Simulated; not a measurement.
Two states of CaTiS2

```
S Ca Ti
1.0
     0.00000    0.00000    5.57310
     6.45035    0.00000    0.00000
     3.22518    5.58859   -2.78655
S Ca Ti
4 2 2
Direct
  0.86500 0.08500 0.23000
  0.63500 0.91500 0.77000
  0.13500 0.31500 0.77000
  0.36500 0.68500 0.23000
  0.28000 0.72000 0.56000
  0.72000 0.28000 0.44000
  0.00000 0.00000 0.00000
  0.50000 0.00000 0.00000
```

Level: r2SCAN, with U_eff = 5.81 eV on Ti d (all-electron-ortho-atomic projectors); 500 eV; 4×4×4 Γ-centred mesh; fermi-dirac occupations (width 0.1 eV); the program, fixed geometry.

State A: Ti7 up, Ti8 up (collinear spin). State B: Ti7 down, Ti8 up (collinear spin).

Compare the two self-consistent states.

State B is lower by 52.8 meV an atom at zero smearing.

```json
{"state": "A", "free energy (meV/atom)": "52.8", "largest moment in a small sphere (μB)": "1.41", "net moment (μB/cell)": "4.00", "gap on mesh (eV)": "1.09", "pressure (GPa)": "17.4", "largest force (eV/Å)": "3.66"}
{"state": "B", "free energy (meV/atom)": "0.0", "largest moment in a small sphere (μB)": "1.36", "net moment (μB/cell)": "0.00", "gap on mesh (eV)": "2.41", "pressure (GPa)": "16.8", "largest force (eV/Å)": "3.59"}
```

Origin: a known structure type with other elements, at an estimated volume, so it need not be a known compound. Caveats: atoms or cell far from equilibrium; the state breaks the symmetry of the cell.

Cost: of two timed runs behind this (inputs of 8 atoms), the shorter took 4 min of wall time and the longer 5.8 min, on one thread (processor not recorded). The program was a development build.
